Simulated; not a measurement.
## NaScTe$_{2}$: reading a single point

```
Na Sc Te
1.0
     4.14252   -0.00840   -0.03180
    -2.07854    3.59605   -0.02439
    -2.13027    1.11870    7.44127
Na Sc Te
1 1 2
Direct
  0.98151 0.95056 0.04463
  0.55824 0.52608 0.48447
  0.21906 0.74864 0.73850
  0.76097 0.24634 0.25253
```

Single point with r2SCAN, no spin polarisation. Cutoff 500 eV, PAW datasets, 5×5×3 (shifted by 0, 0.5, 0 steps) k mesh, gaussian filling (width 0.2483 eV).

Which orbitals make up the band edges?

Within 0.7 eV of the edges, the states project mainly on Te p (80 %) and Sc d (18 %) below the gap and on Sc d (86 %) above it.

Metal or insulator? Give the gap.

The gap on the k mesh is 1.12 eV; the mesh may miss the band edges, so the true gap of this level can be smaller.

Is the cell too large or too small?

The pressure is 1.9 GPa (compression positive), so with the atoms held at these fractions the cell would first expand; the forces are large, so a full relaxation may end otherwise. The principal stresses -0.3, 2.7, 3.2 GPa differ, so its shape would change too.

What do density and ELF say about some of the short contacts?

Sc–Te at 2.76 Å: least valence density 0.34 e/Å³ and ELF 0.43 there. Na–Te at 2.79 Å: least valence density 0.14 e/Å³ and ELF 0.03 there, a closed-shell (ionic or weak) contact. These are pseudo-fields; inside the PAW spheres they differ from the all-electron ones.

Where is the largest force?

The largest is on Na1: 1.20 eV/Å, components (0.17, 0.22, -1.17). It makes 134° with the line to a nearest neighbour, Te4 at 2.79 Å.

How is the charge shared?

Bader charges in e: Na +0.83, Sc +1.70, Te -1.32 to -1.21. In the mean Sc gives up most and Te takes most.

Origin: a known structure type with other elements, at an estimated volume, so it need not be a known compound. Caveats: an odd or shifted mesh can miss the band edges, so this level's true gap may be smaller; no spin-orbit coupling, which can shift this gap by tenths of an eV; wide smearing.

Cost: 67 s on 1 thread of Intel(R) Xeon(R) Platinum 8559C (Emerald Rapids), on a shared host, peak memory 0.66 GiB (start from a saved density). The time holds forces, stress, Bader, DOS, ELF.
